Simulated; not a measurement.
Method: DFT PBE, scalar-relativistic, plane waves, PAW. Cutoff 420 eV, Γ-centred meshes of about 0.25 Å⁻¹ or finer for metals and 0.3 Å⁻¹ for insulators (2π included), Gaussian smearing. No spin polarisation.

These are static total energies at zero pressure.

Compare these two cells of Ti6Mo, each relaxed at this level.

A. Space group Fm-3m (No. 225), cubic, a = 8.033 Å. Around Ti lie 2 Mo at 2.84 Å and 8 Ti at 2.84 Å; Mo is surrounded by 12 Ti at 2.84 Å.

B. Space group I4/mmm (No. 139), tetragonal, a = 6.533 Å, c = 5.943 Å. Around Ti on a site of symmetry 2/m lie 2 Mo at 2.75 Å, 4 Ti at 2.75 Å, 2 Ti at 2.97 Å and 4 Ti at 3.27 Å; around Ti on a site of symmetry mmm lie 8 Ti at 2.75 Å, 2 Ti at 2.97 Å and 2 Mo at 3.27 Å; around Mo lie 8 Ti at 2.75 Å and 4 Ti at 3.27 Å.

Question: Which would you expect to be lower, and how large is the difference?

Answer: B is lower, by 25 meV/atom. A has space group Fm-3m (No. 225), 18.5 Å³/atom and no gap on its mesh; B has space group I4/mmm (No. 139), 18.1 Å³/atom and no gap. Counting all near atoms (those within 1.25 times the shortest distance at each site; a plus sign parts nearer from farther groups), A has Ti 10, Mo 12 and B has Ti 12, Mo 8+4. Even the lower one lies +0.33 eV/atom against the reference forms of the elements (uncorrected), so neither is stable at this level. Both come from trial cells of a structure search, whose lowest cell (Cmcm, 17.5 Å³/atom) lies 213 meV/atom below the lower of the two.

The k mesh leaves some 4 meV/atom of noise in the energy of each metallic cell. Trial moments fell under 0.15 μB along the way in Fm-3m and I4/mmm; another start might hold them. Cells relaxed within their symmetry can be saddle points. Some candidate types were left out of the draw beforehand, so a known form may be missing.

Wall-clock times, where recorded: PBE single point (2 runs, 7 atoms), 10 to 14 s each on one thread; PBE cell relaxation (3 runs, 7 to 14 atoms), 24 to 82 s each on 1 to 4 threads. They ran on Intel Xeon 6975P-C (Granite Rapids). Launch command of the longest: `dft run input.yaml --threads 4 --pin off --max-ram 10240MiB --backend cpu --events-out ev --progress --plain --runs-dir out`. This isn't a like-for-like benchmark. The hosts were shared with other jobs. The program was a development build.
